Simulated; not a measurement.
**TePt: convergence with k mesh**

Input of the first run (k mesh 3 × 3 × 3); the others differ in this setting and in those tied to it:

The input input.yaml:

```yaml
crystal:
  lattice:
    - [0.0, 2.87302816, 2.87302816]
    - [2.87302816, 0.0, 2.87302816]
    - [2.87302816, 2.87302816, 0.0]
  atoms:
    - { symbol: Te, position: [0.747135, 0.746356, 0.73827] }
    - { symbol: Pt, position: [-0.009417, -0.002807, 0.007046] }
hamiltonian:
  xc: pbesol
  pseudopotentials: { kind: paw, source: jth, xc_functional: pbe }
kpoints:
  mp_grid: { grid: [3, 3, 3] }
scf:
  occupations: { method: cold, width: 0.1 }
output:
  forces: true
  stress: true
  eigenvalues: true
```

Potentials or basis: JTH PAW.

The run is started by

```bash
$ dft run input.yaml --threads 2 --pin off --max-ram 5632MiB --backend cpu --events-out ev --progress --plain --runs-dir out
```

The cell isn't the ideal one: atoms moved at random, drawn with an rms of 0.05 Å.

The cell was built by a generator and needn't be a form met in nature.

Hardware: 2 threads of Intel(R) Xeon(R) 6975P-C (Granite Rapids) (shared host).

```tsv
k mesh	energy less the tightest run, at zero smearing (meV/atom)	pressure (GPa)	largest force (eV/Å)	SCF cycles	CPU time (s)	peak memory (GiB)
3 × 3 × 3	-16.63	17.35	1.148	10	1.5	0.34
4 × 4 × 4	13.06	17.37	1.008	9	2.6	0.41
5 × 5 × 5	28.99	17.15	0.943	8	4.4	0.47
6 × 6 × 6	-2.94	17.17	1.140	9	8.1	0.53
7 × 7 × 7	2.83	17.27	1.102	9	12	0.6
9 × 9 × 9	-1.96	17.06	1.173	9	24	0.88
11 × 11 × 11	3.48	17.24	1.133	9	45	1.3
13 × 13 × 13	0.00	17.12	1.151	9	76	1.8
```

Not settled before the last step: the energy (to 1 meV/atom), the pressure (to 0.1 GPa), the largest force (to 0.005 eV/Å). Meshes of other sizes hit other points, so gaps and Fermi surfaces needn't settle smoothly. The tightest run that finished is the yardstick and may itself not be fully converged.

The run has no spin-orbit coupling, so splittings on Pt, Te are missing.
